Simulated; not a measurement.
**ScF3 in the ReO3-type structure**

The computed numbers are results of r²SCAN, scalar-relativistic (no spin polarisation) in a plane-wave PAW code at 500 eV, Γ-centred 6×6×6 mesh, 0.05 eV Gaussian smearing; PAW files: the program's generated set soft_2.

```yaml
crystal:
  lattice:
    - [4.03037, 0.00000, 0.00000]
    - [0.00000, 4.03037, 0.00000]
    - [0.00000, 0.00000, 4.03037]
  atoms:
    - { symbol: Sc, position: [0.00000, 0.00000, 0.00000] }
    - { symbol: F, position: [0.50000, 0.00000, 0.00000] }
    - { symbol: F, position: [0.00000, 0.00000, 0.50000] }
    - { symbol: F, position: [0.00000, 0.50000, 0.00000] }
```

The start was a prototype's sites filled with these elements; the Crystallography Open Database holds the compound in this structure. The ideal cubic cell shuts out tilts of the octahedra, which such structures often take.

Elastic constants come from the stress of slightly strained cells with relaxed atoms, in GPa, Voigt order xx, yy, zz, yz, xz, xy in the Cartesian frame of the vectors above.

```
257.6  18.8  18.8   0.0   0.0   0.0
 18.8 257.6  18.8   0.0   0.0   0.0
 18.8  18.8 257.6   0.0   0.0   0.0
  0.0   0.0   0.0  18.9   0.0   0.0
  0.0   0.0   0.0   0.0  18.9   0.0
  0.0   0.0   0.0   0.0   0.0  18.9
```

Work out the Voigt, Reuss and Hill moduli.

Voigt: K = (C11 + C22 + C33 + 2(C12 + C13 + C23))/9 = 98 GPa, G = (C11 + C22 + C33 − C12 − C13 − C23 + 3(C44 + C55 + C66))/15 = 59 GPa. Reuss, from the compliances S = C⁻¹: K = 98 GPa, G = 28 GPa. Hill means: K = 98 GPa, G = 44 GPa.

And Young's modulus, Poisson's ratio, Pugh's ratio and the anisotropy?

E = 9KG/(3K + G) = 114 GPa, ν = (3K − 2G)/(6K + 2G) = 0.31, K/G = 2.25 (over the 1.75 that Pugh's rule, made for metals, takes as the line between brittle and ductile), universal anisotropy index 5G_V/G_R + K_V/K_R − 6 = 5.4. The eigenvalues of C are 18.9, 18.9, 18.9, 239, 239, 295 GPa, all positive.

Voigt's and Reuss's shear moduli differ by over a factor of two, so their mean gives no reliable sound velocity or Debye temperature.

For a cubic crystal three numbers say it all: C11 = 257.6, C12 = 18.8, C44 = 18.9 GPa. K = (C11 + 2C12)/3 = 98.4 GPa. The two shear moduli are C44 and C′ = (C11 − C12)/2 = 119.4 GPa, so Zener's ratio C44/C′ is 0.16: the crystal is stiffest along ⟨100⟩ and softest along ⟨111⟩. The Cauchy pressure C12 − C44 is -0.1 GPa; pair forces would make it zero if every atom sat on a centre of inversion, as here.

The equation of state, an independent route, gives B0 = 98 GPa, against 98 GPa here.

Run time: 5 s on 4 threads of AMD EPYC 9R45 96-Core Processor (Zen 5), with other jobs on the host, peak memory 0.57 GiB.

